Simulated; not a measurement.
# TlAgS$_{2}$: reading a single point

```
S Tl Ag
1.0
    -0.17910    5.82028   -0.02681
     5.76553   -0.17910   -0.02344
     2.81652    2.84725   -5.66065
S Tl Ag
4 2 2
Direct
  0.40555 0.37096 0.73257
  0.66268 0.12794 0.25449
  0.89827 0.91902 0.75428
  0.06756 0.63665 0.26519
  0.48873 0.49148 0.00226
  0.23183 0.78318 0.50263
  0.98181 0.00756 0.99520
  0.77872 0.28991 0.48078
```

Level: a composed functional ({exchange: {pbe: {weight: 1.0, kappa: 1.024, mu: 0.1373}}, correlation: pbe}), no spin polarisation; 420 eV; 4×4×3 (shifted by 0, 0.5, 0.5 steps) mesh; methfessel-paxton occupations (width 0.1367 eV); the program, fixed geometry.

- Band edges: Within 0.7 eV of the edges, the states project mainly on S p (65 %) and Ag d (26 %) below the gap and on S p (56 %) and Tl s (25 %) above it.
- Charges: Bader charges in e: Tl +0.79, Ag +0.35, S -0.61 to -0.52. In the mean Tl gives up most and S takes most.
- Stress: The pressure is 7.6 GPa (compression positive), so with the atoms held at these fractions the cell would first expand; the forces are large, so a full relaxation may end otherwise. The principal stresses 0.5, 9.2, 12.9 GPa differ, so its shape would change too.
- Electronic structure: The gap on the k mesh is 0.21 eV; the mesh may miss the band edges, so the true gap of this level can be smaller.
- Forces: The largest is on S4: 5.25 eV/Å, components (2.50, 3.52, 2.99). It makes 166° with the line to a nearest neighbour, Ag8 at 2.06 Å, pointing away from it.

Origin: a cell with some sites substituted, so it need not be a known compound. Caveats: an odd or shifted mesh can miss the band edges, so this level's true gap may be smaller; no spin-orbit coupling, which can shift this gap by tenths of an eV; atoms or cell far from equilibrium; the gap is not wide against the smearing; forces of this functional can be a tenth off on these datasets.

Cost: the run behind this (8 atoms in its input) took 2 min of wall time on one thread (processor not recorded). The program was a development build.
